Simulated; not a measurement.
A crystal relaxed with r2SCAN in a plane-wave code has space group P6_3mc (No. 186) and a = 3.870 Å, c = 12.676 Å.

| atom | site | x | y | z |
| --- | --- | --- | --- | --- |
| Al | 2a | 0.0000 | 0.0000 | 0.0000 |
| Al | 2b | 0.3333 | 0.6667 | 0.2500 |
| Xx | 2a | 0.0000 | 0.0000 | 0.1872 |
| Xx | 2b | 0.3333 | 0.6667 | 0.4378 |

With r2SCAN the valence top lies at Γ and the conduction bottom at Γ–M (0.94 of the way from Γ), 2.23 eV higher; the smallest vertical gap, at Γ–M (0.94 of the way from Γ), is 3.06 eV. With HSE06 the valence top lies at Γ and the conduction bottom at Γ–M (0.94 of the way from Γ), 2.60 eV higher; the smallest vertical gap, at Γ, is 3.42 eV. Meshes: r2SCAN 12×12×2, HSE06 6×6×2. r2SCAN's ε∞ is 7.3 along x and y, 7.5 along z.

Problem. Which element is Xx?
A. N
B. As
C. Sb
D. P

Solution. D. Xx is P: AlP in the 4H polytype structure. Al has 4 P at 2.37 Å; Al has 4 P at 2.37–2.38 Å; P has 4 Al at 2.37 Å; P has 4 Al at 2.37–2.38 Å.

No spin polarisation. The prototype was imposed, so other structures may be more stable.

Where an edge lies off the special points, it is a point of the mesh or the k point where a search put PBE's edge or least direct gap, reused for the other functionals, whose own edges may lie a little apart.

The meshes of the hybrids are coarse, so their gaps aren't converged to the digits shown.

For a response run the program warns that the ground state's bands aren't all converged, so ε∞ carries an extra error.

Run times: 7 timed runs behind this (inputs of 8 atoms) took 10 to 55 s of wall time each (median 34 s), on 2 threads of AMD EPYC 7R13 (Zen 3), plus one NVIDIA H100 GPU for 3 of the runs. For example: PBE band structure, 10 s on 2 threads; HSE06 single point, 39 s on one NVIDIA H100 GPU, with 2 threads. This isn't a like-for-like benchmark. The hosts were shared, so the times are rough. The program was a development build.
